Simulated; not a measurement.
The elements of this relaxed trial crystal are hidden behind letters.

```
lattice vectors (Å)
   2.0240    1.1685    6.7359
  -2.0240    1.1685    6.7359
   0.0000   -2.3371    6.7359
fractional positions
X 0.5013 0.5013 0.5013
Z 0.0011 0.0011 0.0011
Q 0.1145 0.1145 0.1145
Q 0.6331 0.6331 0.6331
```

Computed with an electronic-structure code, DFT PBE, scalar-relativistic, plane waves, PAW. Plane waves to 420 eV, a 12×12×12 mesh through Γ for the 4-atom cell and 0.10 eV Gaussian smearing; no spin polarisation.

```
Space group                                 : R3m (No. 160)
Conventional cell                           : a = 4.048 Å, c = 20.208 Å
Volume per atom                             : 23.90 Å³
Density                                     : 5.63 g/cm³
Formation energy                            : +0.28 eV/atom
Gap on the 12×12×12 mesh of the 4-atom cell : 0 eV (the bands overlap slightly)
```

Energies are uncorrected and count from the elements' standard states at the same level.

**Question.** X is a p-block element of period 4, Z is a p-block element of period 2 and Q is a p-block element of period 5. Which elements are they?

**Answer.** X = Ga, Z = B, Q = Sb, so the formula is GaBSb2. Density times volume gives a mean mass of 5.63 × 23.90/1.6605 = 81.0 u per atom, and this set has 81.0 u. Ga has 4 Sb at 2.57–2.66 Å; B is surrounded by 1 Sb at 2.29 Å and 3 Sb at 2.44 Å; Sb on its first site has 1 B at 2.29 Å and 3 Ga at 2.57 Å; 1 more site not described. Other sets within the hints have nearly the same mass, so mass alone doesn't settle it; this one was computed.

These runs have no spin–orbit coupling, which can matter for Sb. The zero gap may come from the functional, which often closes small gaps, or the cell may be a true semimetal. Symmetry constrained the relaxation, so the result can be a saddle point. Another cell of GaBSb2 relaxed alike, in P-4m2, lies 25 meV/atom lower, so this cell isn't the stable form at this level.

Wall times with 4 atoms in the input, where recorded: PBE single point, 4.6 s; PBE cell relaxation (3 runs), 32 s to 2.2 min each. They ran on one thread of Intel Xeon Platinum 8488C (Sapphire Rapids). Launch command: `dft run input.yaml --threads 1 --pin off --max-ram 2560MiB --backend cpu --events-out ev --progress --plain --runs-dir out`. The times give a sense of scale, and aren't a controlled comparison. The hosts were shared with other jobs. The program was a development build.
